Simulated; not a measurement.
Relaxing TiCo₃

Level of theory: DFT PBE, scalar-relativistic, plane waves, PAW. Cutoff 420 eV, Γ-centred k mesh, Gaussian smearing, collinear spin, first started from parallel moments.

TiCo₃ was placed on the Li3N structure type (P6/mmm, No. 191), with Ti in place of N, Co in place of Li, at a guessed volume.

```yaml
crystal:
  lattice:
    - [3.73765, 0.00000, 0.00000]
    - [-1.86882, 3.23690, 0.00000]
    - [0.00000, 0.00000, 3.94470]
  atoms:
    - { symbol: Ti, position: [0.00000, 0.00000, 0.00000] }
    - { symbol: Co, position: [0.00000, 0.00000, 0.50000] }
    - { symbol: Co, position: [0.33333, 0.66667, 0.00000] }
    - { symbol: Co, position: [0.66667, 0.33333, 0.00000] }
```

Steps on the 6×6×4 mesh (4 atoms). 9 of 9 steps are shown, and the free energy counts from the last. Trial steps that were taken back and renewals of the plane-wave basis can be among the rows.

```
step  ΔF (meV/atom) V (Å³/atom) P (GPa)
   1          715.4        11.93    63.49
   2          234.7        13.74    26.12
   3           64.6        15.30     6.38
   4           54.6        16.09    -2.91
   5           51.9        15.84    -0.05
   6           12.2        15.84     5.14
   7            2.2        16.30     1.95
   8            0.5        16.60     0.24
   9            0.0        16.60     0.20
```

A final relaxation ran on a 12×12×12 mesh. The relaxed crystal, P6/mmm (No. 191):

```cif
data_structure
_symmetry_space_group_name_H-M 'P6/mmm'
_symmetry_Int_Tables_number 191
_cell_length_a 4.2220
_cell_length_b 4.2220
_cell_length_c 4.3096
_cell_angle_alpha 90.000
_cell_angle_beta 90.000
_cell_angle_gamma 120.000
_cell_volume 66.53
loop_
_atom_site_label
_atom_site_type_symbol
_atom_site_symmetry_multiplicity
_atom_site_Wyckoff_symbol
_atom_site_fract_x
_atom_site_fract_y
_atom_site_fract_z
_atom_site_occupancy
Ti1 Ti 1 a 0.00000 0.00000 0.00000 1
Co1 Co 1 b 0.00000 0.00000 0.50000 1
Co2 Co 2 c 0.33333 0.66667 0.00000 1
```

```
Volume per atom          : 16.63 Å³
Density                  : 5.61 g/cm³
Energy over the elements : 1.20 eV/atom
Gap on the 12×12×12 mesh : 0 eV (a metal)
Net moment per atom      : 0.70 μB
Largest site moment      : 1.37 μB
```

The zero of energy is the elements' standard structures at the same level; no fitted shifts are applied.

The final run used a 12×12×12 mesh on its 4-atom cell and 0.10 eV smearing. For metals, differences of a few meV/atom aren't resolved.

A structure relaxed within its symmetry needn't be a true minimum.

Cost: 3 runs of about 5.7 core-minutes in all, on Arm Neoverse V2 (shared hosts).